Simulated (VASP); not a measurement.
**LaSb in VASP: how settings move the PBE single point**

Aim: see what changed inputs do to the PBE single point of LaSb (zincblende), under +0.6 % shear in the xy plane. This is a trial cell built on a prototype, not taken from a measured structure, and it needn't be the compound's ground state.

Program: VASP 6.6.1. PAW datasets, plane waves. The calculation is spin-unpolarised, and the structure need not be a phase that has been made.

## (1) Starting point

The cell comes from an earlier relaxation with r2SCAN in another program, then strained, with the atoms relaxed again.

It is orthorhombic, Imm2 (No. 44); conventional cell a = 5.128 Å, b = 5.159 Å, c = 7.274 Å, 48.11 Å³ an atom. Around La lie 4 Sb at 3.15 Å; around Sb lie 4 La at 3.15 Å.

As a file:

```xyz
2
Lattice="0.0111 3.6370 3.6370 3.6370 0.0111 3.6370 3.6481 3.6481 0.0000" Properties=species:S:1:pos:R:3 pbc="T T T"
La    0.0000    0.0000    0.0050
Sb    1.8240    1.8240    1.8135
```

## (2) Reference

INCAR

```
ENCUT = 520.000000
SIGMA = 0.020000
EDIFF = 1.00e-07
GGA = PE
PREC = Accurate
IBRION = -1
ISIF = 2
ISMEAR = -1
NBANDS = 15
NELM = 120
NSW = 0
LASPH = .TRUE.
LCHARG = .TRUE.
LELF = .TRUE.
LWAVE = .FALSE.
LREAL = .FALSE.
```

KPOINTS

```
KPOINTS created by Atomic Simulation Environment
0
Gamma
6 6 6
0 0 0
```

POSCAR

```
La Sb
 1.0000000000000000
     0.0110927659750000    3.6369724433749999    3.6369724433749235
     3.6369724433749999    0.0110927659750000    3.6369724433749235
     3.6480652092999999    3.6480652092999999   -0.0000000000501525
 La  Sb
   1   1
Cartesian
  0.0000000000000341  0.0000000000000341  0.0049636724242896
  1.8240326046624658  1.8240326046624658  1.8135225492506344
```

A file KPOINTS_OPT adds named points for the levels; it doesn't enter the self-consistent loop.

Potentials: the recommended PBE PAW datasets, 16 valence electrons.

Launch:

```
mpirun -np 1 vasp_std
```

## (3) Altered input 1

INCAR

```
SIGMA = 0.020000
EDIFF = 1.00e-07
GGA = PE
IBRION = -1
ISIF = 2
ISMEAR = -1
NBANDS = 15
NELM = 120
NSW = 0
LASPH = .TRUE.
LCHARG = .FALSE.
LWAVE = .FALSE.
LREAL = .FALSE.
ENCUT = 500
PREC = Medium
```

KPOINTS is that of step 2.

POSCAR is that of step 2.

## (4) Altered input 2

INCAR

```
ENCUT = 520.000000
SIGMA = 0.020000
EDIFF = 1.00e-07
GGA = PE
IBRION = -1
ISIF = 2
ISMEAR = -1
NBANDS = 15
NELM = 120
NSW = 0
LASPH = .TRUE.
LCHARG = .FALSE.
LWAVE = .FALSE.
LREAL = .FALSE.
PREC = High
```

KPOINTS is that of step 2.

POSCAR is that of step 2.

Q: Predict the outcome of this session. Wanted: for each run, changed; ending; energy change; pressure; electronic steps; usable.

**Answer**, as computed:

| run | changed | ending | energy change (meV/atom) | pressure (GPa) | gap on the mesh (eV; negative: overlap) | electronic steps | time | usable |
| --- | --- | --- | --- | --- | --- | --- | --- | --- |
| ref. | – | converged | 0 | 0.1 | 1.32 | 15 | 1.9 min | yes |
| 1 | ENCUT = 500, PREC = Medium | converged | 0.1 | 0.1 | 1.32 | 16 | 45 s | yes |
| 2 | PREC = High | converged | 0.0 | 0.1 | 1.32 | 15 | 1.7 min | yes |

**Reading.** Of 2 altered inputs, 2 gave usable results. Among the usable ones with comparable energies, «ENCUT = 500, PREC = Medium» moves the energy most, by 0.1 meV/atom.

Cost: 3 timed runs behind this (inputs of 2 atoms) needed 45 s to 1.9 min of wall time each, on one MPI rank of Intel Xeon Platinum 8488C. For example: PBE single point, 1.9 min. The hosts were shared, so the times are rough.
